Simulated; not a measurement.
All numbers below come from an electronic-structure code, DFT PBE, scalar-relativistic, plane waves, PAW. Settings: cutoff 420 eV, Γ-centred meshes spaced at most about 0.3 Å⁻¹, and about 0.25 Å⁻¹ or finer for metals (2π included), Gaussian smearing. No spin polarisation in the final relaxations.

Temperature and zero-point effects are left out.

Compare these two cells of Si3Sn, each relaxed at this level.

A.

```yaml
crystal:
  lattice:
    - [3.90488, 0.00000, 0.00000]
    - [0.00000, 3.90488, 0.00000]
    - [0.00000, 0.00000, 4.89345]
  atoms:
    - { symbol: Si, position: [0.00000, 0.50000, 0.00000] }
    - { symbol: Si, position: [0.50000, 0.50000, 0.50000] }
    - { symbol: Si, position: [0.50000, 0.00000, 0.00000] }
    - { symbol: Sn, position: [0.00000, 0.00000, 0.50000] }
```

B.

```yaml
crystal:
  lattice:
    - [3.28402, 0.00000, 0.00000]
    - [0.00000, 3.28402, 0.00000]
    - [0.00000, 0.00000, 6.77703]
  atoms:
    - { symbol: Si, position: [0.00000, 0.00000, 0.81383] }
    - { symbol: Si, position: [0.50000, 0.50000, 0.00000] }
    - { symbol: Si, position: [0.00000, 0.00000, 0.18617] }
    - { symbol: Sn, position: [0.50000, 0.50000, 0.50000] }
```

Problem. Which is lower in energy, and by how much?

Solution. B is lower, by 188 meV/atom. A has space group P4/mmm (No. 123), 18.7 Å³/atom and no gap on its mesh; B has space group P4/mmm (No. 123), 18.3 Å³/atom and no gap. Counting Si atoms around Sn (those within 1.25 times the shortest such distance or 1.15 times the sum of covalent radii; a plus sign parts nearer from farther groups; the shortest distance is added where it exceeds 1.18 times the sum of covalent radii), A has Sn 4+8 and B has Sn 10 from 3.1 Å. Even the lower one lies +0.43 eV/atom against the reference forms of the elements (uncorrected), so neither is stable at this level. Both come from invented guesses. A third cell relaxed alike, in P-4m2, lies 0.30 eV/atom below the lower of the two.

Cells relaxed within their symmetry can be saddle points.

Cost: 3 of the runs behind this (PBE cell relaxation; inputs of 4 atoms) took 2 to 4.8 min of wall time each, on one thread of Intel Xeon at 2.5 GHz (Skylake/Cascade Lake). Launch command: `dft run input.yaml --threads 1 --pin off --max-ram 2560MiB --backend cpu --events-out ev --progress --plain --runs-dir out`. The hosts were shared, and the program was a development build.
